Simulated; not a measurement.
# Property card for Ti₂TeAs₂

Computed with DFT PBE, scalar-relativistic, plane waves, PAW.

Settings: cutoff 420 eV, Γ-centred mesh 10×10×10 on the computed 5-atom cell, Gaussian smearing of 0.10 eV; collinear spin from starting moments 0.7 0.7 0.0 0.0 0.0 μB.

The structure is relaxed at this level of theory with its symmetry kept, and needn't be the ground state of this composition.

```
CELL_PARAMETERS angstrom
-2.57599 2.57599 4.53438
2.57599 -2.57599 4.53438
2.57599 2.57599 -4.53438
ATOMIC_POSITIONS crystal
Ti 0.50000 0.00000 0.50000
Ti 0.00000 0.50000 0.50000
Te 0.00000 0.00000 0.00000
As 0.36203 0.36203 0.00000
As 0.63797 0.63797 0.00000
```

| Item | Value |
| --- | --- |
| Space group | I4/mmm (No. 139) |
| Volume per atom | 24.07 Å³ |
| Formation energy from the elements' standard states (uncorrected) | -0.073 eV/atom |
| Kohn–Sham band gap | none (metal) |
| Density of states at the Fermi level | 4.9 states/eV per cell |
| Orbital (Löwdin) character within 0.5 eV of the Fermi level | Ti 3d 81 %, As 4p 10 % |
| Bader charge by site (e) | Ti (2 in the cell) 1.28, Te (1 in the cell) -0.93, As (2 in the cell) -0.82 |
| Total moment | 1.60 μB per cell |
| Moment by site (μB) | Ti1 0.67, Ti2 0.67, Te3 -0.04, As4 -0.05, As5 -0.05 |

Spin-orbit coupling is left out, which matters for the bands of heavy elements. The cell holds layers, chains or molecules and no dispersion correction was added, so their binding is poorly described.

Only this magnetic start was tried.

Another cell of Ti2TeAs2 relaxed alike, in I4/mmm, lies 0.45 eV/atom lower, so this cell isn't the stable form at this level.

The cell was found from a structure generator's guess, not taken from experiment. Löwdin shares on free-atom orbitals overweight diffuse shells.

Cost: 3 of the runs behind this (inputs of 5 atoms) took 3.6 to 5.5 min of wall time each, on one thread of Arm Neoverse V1. Launch command: `dft run input.yaml --threads 1 --pin off --max-ram 2560MiB --backend cpu --events-out ev --progress --plain --runs-dir out`. The hosts were shared, so the times are rough. The program was a development build.
